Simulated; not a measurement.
Computed with an electronic-structure code, DFT PBE, scalar-relativistic, plane waves, PAW. Settings: cutoff 420 eV, Γ-centred meshes spaced at most about 0.3 Å⁻¹ (2π included), Gaussian smearing. No spin polarisation in the final relaxations.

These are static total energies at zero pressure.

Two forms of HfSn₃Se₈ were relaxed alike.

A.

```
CELL_PARAMETERS angstrom
7.71333 0.00000 0.00000
-3.85666 6.67994 0.00000
0.00000 0.00000 6.98727
ATOMIC_POSITIONS crystal
Hf 0.00000 0.00000 0.00000
Sn 0.50000 0.50000 0.00000
Sn 0.50000 0.00000 0.00000
Sn 0.00000 0.50000 0.00000
Se 0.83607 0.67213 0.77103
Se 0.83607 0.16393 0.77103
Se 0.33333 0.66667 0.77364
Se 0.32787 0.16393 0.77103
Se 0.67213 0.83607 0.22897
Se 0.66667 0.33333 0.22636
Se 0.16393 0.83607 0.22897
Se 0.16393 0.32787 0.22897
```

B.

```
CELL_PARAMETERS angstrom
3.84648 0.00000 0.00000
-1.92324 3.33115 0.00000
0.00000 0.00000 27.99829
ATOMIC_POSITIONS crystal
Hf 0.00000 0.00000 0.00000
Sn 0.00000 0.00000 0.74999
Sn 0.00000 0.00000 0.25001
Sn 0.00000 0.00000 0.50000
Se 0.66667 0.33333 0.94486
Se 0.66667 0.33333 0.19274
Se 0.66667 0.33333 0.44273
Se 0.66667 0.33333 0.69272
Se 0.33333 0.66667 0.80726
Se 0.33333 0.66667 0.05514
Se 0.33333 0.66667 0.30728
Se 0.33333 0.66667 0.55727
```

Problem. Which arrangement of the elements on these sites is preferred, and by what margin?

Solution. B is lower, by 40 meV/atom. The two share one framework of sites and differ in which element sits where. A has Hf and Sn ordered on cadmium iodide sites, space group P-3m1 (No. 164), 30.0 Å³/atom and a gap of 0.27 eV on its mesh; B has Hf and Sn ordered on cadmium iodide sites, space group P-3m1 (No. 164), 29.9 Å³/atom and a gap of 0.45 eV. Counting Se atoms around Hf and Sn (those within 1.25 times the shortest such distance or 1.15 times the sum of covalent radii), A and B both have Hf 6, Sn 6. In A, around Hf lie 6 Se at 2.71 Å; Sn is surrounded by 6 Se at 2.73–2.76 Å; Se on a site of symmetry m has 1 Hf at 2.71 Å and 2 Sn at 2.76 Å; 1 more site not described. In B, Hf has 6 Se at 2.70 Å; Sn on a site of symmetry 3m is surrounded by 6 Se at 2.74 Å; Se on its first site is surrounded by 3 Hf at 2.70 Å; 4 more sites not described. Both come from invented guesses.

Weakly bound directions are ill-defined at this level, which has no dispersion term (P-3m1 at 30.0 Å³/atom, P-3m1 at 29.9 Å³/atom), and this can change margins and order among such cells. These runs have no spin–orbit coupling, which can matter for Hf. Kohn–Sham gaps at this level usually fall short of measured ones. Cells relaxed within their symmetry can be saddle points.

Of two of the runs behind this (PBE cell relaxation; inputs of 12 atoms), the shorter took 92 s of wall time and the longer 1.8 min, on one thread of Intel Xeon 6975P-C (Granite Rapids). Launch command: `dft run input.yaml --threads 1 --pin off --max-ram 2560MiB --backend cpu --events-out ev --progress --plain --runs-dir out`. The hosts were shared with other jobs. The program was a development build.
